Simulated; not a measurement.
Gradients around a point defect in PbO with Te replacing O

Defect: Te replacing O, neutral cell, 32 atoms; a supercell of PbO (space group Pbcm) built from a structure deposited in the COD, with the ions relaxed around the defect (PBE).

```
CELL_PARAMETERS angstrom
-5.89310 5.49040 4.75280
5.89310 -5.49040 4.75280
5.89310 5.49040 -4.75280
ATOMIC_POSITIONS crystal
Pb 0.60511 0.27374 0.62885
Pb 0.11144 0.74234 0.60378
Pb 0.14517 0.22044 0.11562
Pb 0.61415 0.74983 0.11399
Pb 0.43681 0.82909 0.40246
Pb 0.82337 0.21564 0.40246
Pb 0.87043 0.75107 0.88143
Pb 0.38036 0.26100 0.88143
Pb 0.62187 0.48788 0.36226
Pb 0.12438 0.99039 0.36226
Pb 0.11956 0.47906 0.87285
Pb 0.64379 0.00329 0.87285
Pb 0.39918 0.51367 0.66285
Pb 0.89336 0.01164 0.65500
Pb 0.85366 0.50553 0.10919
Pb 0.36513 0.99445 0.10959
Te 0.13420 0.48462 0.36882
O 0.71082 0.11290 0.57372
O 0.65334 0.56521 0.96855
O 0.15783 0.01877 0.92660
O 0.82548 0.45082 0.53377
O 0.33294 0.95828 0.53377
O 0.33612 0.44754 0.02882
O 0.83128 0.94270 0.02882
O 0.58918 0.80631 0.64146
O 0.08514 0.30228 0.64146
O 0.08082 0.80590 0.12892
O 0.57302 0.29810 0.12892
O 0.42275 0.18271 0.35545
O 0.90636 0.69565 0.35201
O 0.94378 0.19505 0.88884
O 0.40915 0.70410 0.86324
```

Sites (sets of like atoms) are named by element and the number of their first atom in this list.

The defect sits at fractional position (0.1342, 0.4846, 0.3688).

Level of theory: DFT, r2SCAN, plane waves and PAW, scalar-relativistic, 500 eV cutoff, Γ-centred 3×3×3 k-points, Fermi–Dirac smearing 0.01 eV.

V_zz is the principal component of the electric field gradient with the largest magnitude, η = (V_xx − V_yy)/V_zz and C_Q = eQV_zz/h.

Moments used: Q(17O) = -25.58 mb. A dash for C_Q marks nuclei without such a moment.

The last gradient column comes from a run on the pure host: its own cell of 8 atoms at the same lattice, r2SCAN, 6×6×7 k-points, ions relaxed with PBE. Small differences can come from the two k-meshes. The host run has forces up to 0.4 eV/Å, so its positions are off equilibrium and its gradients hang on them.

Task: List the sites by distance from the defect with their parameters.

Result: The run is not spin-polarised.

| site | atoms alike | distance (Å) | to the next image (Å) | V_zz (10²¹ V/m²) | η | C_Q (MHz) | V_zz (η) in the pure host |
| --- | --- | --- | --- | --- | --- | --- | --- |
| Te | 1 | 0.00 | 9.35 | 5.05 | 0.24 | – | O 3.30 (0.24) |
| Pb13 | 1 | 2.93 | 7.75 | 31.2 | 0.96 | – | -37.9 (0.21) |
| Pb5 | 2 | 2.95 | 6.61 | 28.2 | 0.76 | – | -37.9 (0.21) |
| Pb2 | 1 | 3.05 | 7.63 | -27.6 | 0.32 | – | -37.9 (0.21) |
| Pb15 | 1 | 3.09 | 7.76 | -24.4 | 0.87 | – | -37.9 (0.21) |
| Pb3 | 1 | 3.12 | 7.69 | -34.2 | 0.47 | – | -37.9 (0.21) |
| O25 | 2 | 3.37 | 6.47 | 2.61 | 0.29 | -1.62 | 3.30 (0.24) |
| O30 | 1 | 3.53 | 6.57 | 3.27 | 0.89 | -2.02 | 3.30 (0.24) |
| O21 | 2 | 3.59 | 6.34 | 3.04 | 0.26 | -1.88 | 3.30 (0.24) |
| O32 | 1 | 3.98 | 6.30 | 3.63 | 0.08 | -2.24 | 3.30 (0.24) |
| O31 | 1 | 4.00 | 6.35 | 2.75 | 0.00 | -1.70 | 3.30 (0.24) |
| O23 | 2 | 4.21 | 6.00 | 3.63 | 0.11 | -2.24 | 3.30 (0.24) |
| O20 | 1 | 5.50 | 6.30 | -2.49 | 0.97 | 1.54 | 3.30 (0.24) |
| Pb7 | 2 | 5.88 | 6.06 | -35.7 | 0.21 | – | -37.9 (0.21) |

The nearest sites are listed, then the nearest (where missing) and the farthest of each element: 14 of 24 sites, with |V_zz| up to 43.7 on the others.

Against the pure host, among the host's own atoms, the gradient tensor moves most on Pb3 at 3.12 Å, by 28.7 along its most changed direction (V_zz from -37.9 to -34.2); on Pb7, the farthest listed (5.88 Å), it moves by 6.52. On Pb13, Pb5 and O20 the largest value lies along another axis than in the host, so the two V_zz can't be compared directly.

The impurity has 6 Pb at 2.93–3.12 Å. It stands 1.0 Å off the host's site.

The defect repeats with the cell of 32 atoms, so it feels its images. Pb7 lies about as near to a second image as to the first, so V_zz and η there (zeros too) aren't those beside a lone defect. The relaxation keeps the site symmetry m of the start, so the impurity can move only within its mirror plane; a start off the site could end lower. Spin–orbit coupling is left out, which by the program's warning shifts gradients at and beside Pb by some per cent, and by up to a factor of two. Where η is near 1 the sign of V_zz means little. At these positions the forces reach 0.4 eV/Å with r2SCAN.

The run took 2.7 min of wall time (10 min of CPU time) and 4.5 GiB at its peak, on 4 threads of Intel Xeon Processor @ 2.70GHz (x86_64; 62 cores open to the job, memory cap 8.0 GiB, no GPU), a shared host with a load of 0.9 a core.
